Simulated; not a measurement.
Single point with PBE, no spin polarisation. Cutoff 420 eV, PAW datasets, 9×9×9 Γ-centred k mesh, fermi-dirac filling (width 0.0695 eV).

Computed maps in the lattice plane spanned by b (left to right, 3.86 Å, 12 points from zero) and c (bottom to top, 3.86 Å, 12 points from zero), 90° apart, at height 0.500 along a. The fields are smooth PAW ones with compensation charges, not the true ones near nuclei.

Valence density. Digits on a logarithmic scale: 0 up to 0.03 e/Å³, each further digit a factor of 1.6, 9 from 1.3 e/Å³ up:
```
123589998532
333578987533
655567876555
987689998678
998799999789
999899999899
998799999789
987689998678
655567876555
333578987533
123589998532
113699999631
```

ELF. Ten even steps from '0' (0.01) to '9' (0.84):
```
001599799510
110258985201
752111111125
995146564159
798168686189
279156165197
798168686189
995146564159
752111111125
110258985201
001599799510
001797279710
```

Q: The cell is SrRuO$_{3}$. Which atoms lie within 0.2 Å of this plane, and where (fractions of b and c)?

A: Ru at (0.50, 0.50), O at (0.50, 0.00), O at (0.00, 0.50). The whole cell:
```
CELL_PARAMETERS angstrom
3.85744 0.00000 0.00000
0.00000 3.85744 0.00000
0.00000 0.00000 3.85744
ATOMIC_POSITIONS crystal
Sr 0.00000 0.00000 0.00000
Ru 0.50000 0.50000 0.50000
O 0.50000 0.50000 0.00000
O 0.00000 0.50000 0.50000
O 0.50000 0.00000 0.50000
```

Origin: a known structure type with other elements, at an estimated volume, so it need not be a known compound. Caveats: many states at the Fermi level without spin polarisation, so a magnetic state may lie lower; atoms or cell far from equilibrium.

Run time: the run behind this (5 atoms in its input) took 37 s on one thread (processor not recorded). The program was a development build.
